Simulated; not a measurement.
# ZnC3: from a trial structure to a relaxed crystal

Level of theory: DFT PBE, scalar-relativistic, plane waves, PAW. Cutoff 420 eV, Γ-centred k mesh, Gaussian smearing, no spin polarisation in the final step.

A relaxed cell is given with its space group left out.

```
Zn C
1.0
     4.16312    0.00000    0.00000
     0.00000    4.16312    0.00000
     0.00000    0.00000    4.16312
Zn C
2 6
Direct
  0.00000 0.00000 0.00000
  0.50000 0.50000 0.50000
  0.00000 0.50000 0.25000
  0.00000 0.50000 0.75000
  0.25000 0.00000 0.50000
  0.75000 0.00000 0.50000
  0.50000 0.75000 0.00000
  0.50000 0.25000 0.00000
```

The zero of energy is the elements' standard structures at the same level; no fitted shifts are applied.

(1) What space group does it have?

(2) How far does it lie from the elements in energy?

(3) Is it a metal?

Results:

(1) Pm-3n (No. 223). Conventional cell: a = 4.163 Å. Zn is coordinated by 12 C at 2.33 Å; C has 2 C at 2.08 Å, 4 Zn at 2.33 Å and 8 C at 2.55 Å.

(2) 3.24 eV/atom.

(3) Yes, bands cross the Fermi level on the 10×10×10 mesh.

The final run used a 10×10×10 mesh on its 8-atom cell and 0.10 eV smearing. The k mesh leaves about 4 meV/atom of noise in metals. The cell came from a trial start, so ZnC3 may not exist in this structure.

Timing: 5 timed runs behind this (inputs of 2 to 8 atoms) took 2 to 30 s of wall time each (median 6.6 s), on one thread (processor not recorded). Among them: PBE single point, 2 s; PBE cell relaxation (2 runs), 6.6 to 30 s each. The times give a sense of scale, and aren't a controlled comparison. The program was a development build.
